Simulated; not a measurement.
## Slab of diamond Si (111), 6 layers

The slab is cut from the diamond crystal, the stable phase, as relaxed on PAW files (20.47 Å³/atom), with 16 Å of vacuum and a dipole correction:

```xyz
6
Lattice="3.8685 0.0000 0.0000 -1.9343 3.3503 0.0000 0.0000 0.0000 23.1070" Properties=species:S:1:pos:R:3 pbc="T T T"
Si    0.0000    0.0000    8.0000
Si    0.0000    2.2335    8.7897
Si    0.0000    2.2335   11.1587
Si    1.9343    1.1168   11.9483
Si    1.9343    1.1168   14.3173
Si    0.0000    0.0000   15.1070
```

Computed with an electronic-structure code; functional PBE, scalar-relativistic. Settings: a Γ-centred 9×9×1 k mesh, Fermi–Dirac smearing of 0.02 eV, no spin polarisation. Methods: LAPW: all electrons, basis error target 1 meV/atom; PAW: frozen-core files, cutoff 420 eV.

The bulk energy comes from a cell in the slab's orientation on a 9×9×4 mesh. The surface energy is (E(slab) − N·E(bulk))/2A at zero smearing, the mean of both faces; thin slabs carry quantum-size effects.

Real surfaces of this kind reconstruct, which a 1×1 cell forbids.

Task: As cut, the LAPW slab lies 2.461 eV above 6 atoms of bulk. What surface energy is that?

Result: Over two faces of 12.96 Å² it is 94.9 meV/Å², and times 16.02 J/m² per eV/Å² that gives γ = 1.521 J/m².

```
method  γ as cut (J/m²)  γ relaxed (J/m²)  Φ as cut (eV)  Φ relaxed (eV)
  LAPW            1.521             1.477           4.86            4.81
   PAW            1.520             1.477           4.86            4.81
```

Task: How do the spacings between the planes relax?

Result: From the bottom face up: d12 -13.6 % of 0.790 Å, d23 +2.8 % of 2.369 Å, d34 -3.2 % of 0.790 Å, d45 +2.8 % of 2.369 Å, d56 -13.6 % of 0.790 Å.

Task: What changes if the vacuum is set to 13 Å?

Result: LAPW then gives: no gap, work function 4.81 eV; PAW: no gap, work function 4.80 eV. The program warns that the vacuum is too thin.

Task: A 2p core hole is made on one atom of each kind in every 1×1 cell (PAW hole dataset, neutral cell, valence without spin). What does it cost by layer?

Result: layer 1 98.66 eV, layer 2 99.40 eV, layer 3 99.34 eV. Shifts between layers mean more than the absolute values, and a whole layer of holes screens otherwise than one hole.

Time and hardware: 9 timed runs behind this (inputs of 6 atoms) took 2 to 35 s of wall time each (median 13 s), on 2 threads of Intel Xeon Platinum 8488C (Sapphire Rapids). Launch command: `dft run input.yaml --threads 2 --pin off --max-ram 4096MiB --backend cpu --events-out ev --progress --plain --runs-dir out`. The hosts were shared, so the times are rough. The program was a development build.
